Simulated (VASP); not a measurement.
# NiO: relaxation of the cell

NiO, Fm-3m (no. 225), 2 atoms in the cell. PBE-mol; PAW potentials Ni, O (PBE set).

## Input

INCAR:
```
  ALGO = Normal
  EDIFF = 1E-7
  EDIFFG = -0.01
  ENCUT = 600
  GGA = LIBXC
  GGA_COMPAT = F
  IBRION = 2
  ISIF = 3
  ISMEAR = 0
  ISPIN = 2
  LASPH = T
  LCHARG = F
  LIBXC1 = GGA_X_PBE_MOL
  LIBXC2 = GGA_C_PBE_MOL
  LMAXMIX = 4
  LORBIT = 11
  LREAL = F
  LWAVE = F
  MAGMOM = 1 0
  NELM = 100
  NSW = 40
  PREC = Accurate
  SIGMA = 0.02
```

KPOINTS:
```
k-points
0
Gamma
  9 9 9
```

POSCAR:
```
NiO
1.0
    0.0000000000      2.0859016414      2.0859016414
    2.0859016414      0.0000000000      2.0859016414
    2.0859016414      2.0859016414      0.0000000000
Ni O
1 1
Direct
    0.0000000000      0.0000000000      0.0000000000
    0.5000000000      0.5000000000      0.5000000000
```

Commands:
```
cat potpaw_PBE.64/Ni/POTCAR potpaw_PBE.64/O/POTCAR > POTCAR
mpirun -np 1 vasp_std > vasp.out
```

## Result

- Volume (A^3): 19.263
- Pressure left (GPa): 0.01
- Ionic steps: 3
- SCF steps in all: 43

Ionic steps:

| Step | Energy (eV) | Volume (A^3/atom) | Pressure (GPa) | SCF steps |
|---|---|---|---|---|
| 1 | -11.08131 | 9.0757 | 10.87 | 20 |
| 2 | -11.10958 | 9.9086 | -4.40 | 12 |
| 3 | -11.11752 | 9.6317 | 0.01 | 11 |

VASP 6.6.1 took 38 s on 1 core (Intel Xeon Platinum 8488C (Sapphire Rapids)), a shared host.
